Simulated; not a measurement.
Theory: DFT PBE, scalar-relativistic, plane waves, PAW, and for the lanthanide a 4f-in-core norm-conserving potential. Cutoff 690 eV, Γ-centred meshes of about 0.25 Å⁻¹ or finer for metals and 0.3 Å⁻¹ for insulators (2π included), Gaussian smearing. No spin polarisation.

Temperature and zero-point effects are left out.

Compare these two cells of TbGe5, each relaxed at this level.

A.

```
Tb Ge
1.0
     5.84356    0.00000    0.00000
    -2.92178    5.06067    0.00000
     0.00000    0.00000    4.20874
Tb Ge
1 5
Direct
  0.00000 0.00000 0.50000
  0.33333 0.66667 0.50000
  0.00000 0.63161 0.00000
  0.63161 0.00000 0.00000
  0.36839 0.36839 0.00000
  0.66667 0.33333 0.50000
```

B.

```
Tb Ge
1.0
    -2.72357    2.72357    4.57698
     2.72357   -2.72357    4.57698
     2.72357    2.72357   -4.57698
Tb Ge
1 5
Direct
  0.00000 0.00000 0.00000
  0.50000 0.50000 0.50000
  0.00000 0.00000 0.50000
  0.50000 0.00000 0.00000
  0.00000 0.50000 0.00000
  0.50000 0.50000 0.00000
```

Question: Which would you expect to be lower, and how large is the difference?

Answer: B is lower, by 22 meV/atom. A has space group P-62m (No. 189), 20.7 Å³/atom and no gap on its mesh; B has space group I4/mmm (No. 139), 22.6 Å³/atom and no gap. Counting Ge atoms around Tb (those within 1.25 times the shortest such distance or 1.15 times the sum of covalent radii, 1.27 where that leaves under three; a plus sign parts nearer from farther groups), A has Tb 6+6 and B has Tb 8. The lower one is the more open, so pressure narrows the difference. Both come from trial cells of a structure search, whose lowest cell (P2_1/m, 20.3 Å³/atom) lies 140 meV/atom below the lower of the two.

The k mesh leaves some 4 meV/atom of noise in the energy of each metallic cell. Cells relaxed within their symmetry can be saddle points. Some candidate types were left out of the draw beforehand, so a known form may be missing.

The lanthanide is trivalent by construction, without f bands, f moments or other valences.

Time and hardware: 3 of the runs behind this (PBE cell relaxation; inputs of 6 to 12 atoms) took 5 to 19 min of wall time each, on 1 to 4 threads of Intel Xeon at 2.5 GHz (Skylake/Cascade Lake). Launch command of the longest: `dft run input.yaml --threads 4 --pin off --max-ram 11264MiB --backend cpu --events-out ev --progress --plain --runs-dir out`. The hosts were shared, and the program was a development build.
